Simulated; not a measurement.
## YbN, a known structure type with other elements, at an estimated volume

```
CELL_PARAMETERS angstrom
0.00000 2.34599 2.34599
2.34599 0.00000 2.34599
2.34599 2.34599 0.00000
ATOMIC_POSITIONS crystal
Yb 0.00000 0.00000 0.00000
N 0.50000 0.50000 0.50000
```

Single point with r2SCAN, with U = 2.9 eV and J = 0.78 eV on Yb f (all-electron-ortho-atomic projectors), spin-orbit coupling. Cutoff 500 eV, PAW datasets, 9×9×9 Γ-centred k mesh, fermi-dirac filling (width 0.1 eV).

The state carries no moments; the state need not be the lowest.

Charges: Bader charges in e: Yb +1.74, N -1.74. In the mean Yb gives up most and N takes most.
At the Fermi level: It is a metal, with about 3.4 states/eV a cell as the mean within 0.25 eV of the Fermi level, mostly Yb f (76 %) and N p (16 %).
Stress: The pressure is 10.0 GPa (compression positive), so with the atoms held at these fractions the cell would first expand.

Origin: a known structure type with other elements, at an estimated volume, so it need not be a known compound. Caveats: started without moments under time reversal, so no moment could form.

Run time: the run behind this (2 atoms in its input) needed 14 s of wall time on 2 threads (processor not recorded). The program was a development build.
